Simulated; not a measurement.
Structures of BeRe3: which is lowest?

Plane-wave DFT with scalar-relativistic PAW potentials, cutoff 420 eV, Γ-centred meshes chosen by cell and gap, Gaussian smearing with energies taken to zero width. Every cell was relaxed (cell and atoms) in a run of its own, within the symmetry of its start. Functional: PBE.

Relaxed structures (starts from databases or built by putting these elements on another compound's sites):
A. Pm-3m, 4 atoms in the computed cell, a = 3.802 Å; sites (symmetry × multiplicity) Be m-3m × 1, Re 4/mm.m × 3; start: built
B. Fm-3m, 4 atoms in the computed cell, a = 6.036 Å; sites (symmetry × multiplicity) Be m-3m × 4, Re -43m × 8 + m-3m × 4; start: built

Q: Rank them by energy. Could pressure change the order?

A:
```csv
structure,group,E − E(lowest) (meV/atom),V (Å³/atom),gap on mesh (eV)
B,Fm-3m,0.0,13.74,0.00
A,Pm-3m,167,13.74,0.00
```

B is lowest, 167 meV/atom under A. The two lowest differ in volume by under 3 %, too little for a first-order estimate of what pressure does to that pair (other pairs aren't weighed here); with rigid cells even 3 % in favour of the higher one would need about 65 GPa. Other structures may lie lower than all of these, and vibrations aren't counted.

Spin-orbit coupling is left out, which matters for the bands of heavy elements.

Timing: of two timed runs behind this (PBE cell relaxation; inputs of 4 atoms), the shorter took 29 s of wall time and the longer 34 s, on one thread of Arm Neoverse V2. Launch command: `dft run input.yaml --threads 1 --pin off --max-ram 2560MiB --backend cpu --events-out ev --progress --plain --runs-dir out`. The hosts were shared with other jobs. The program was a development build.
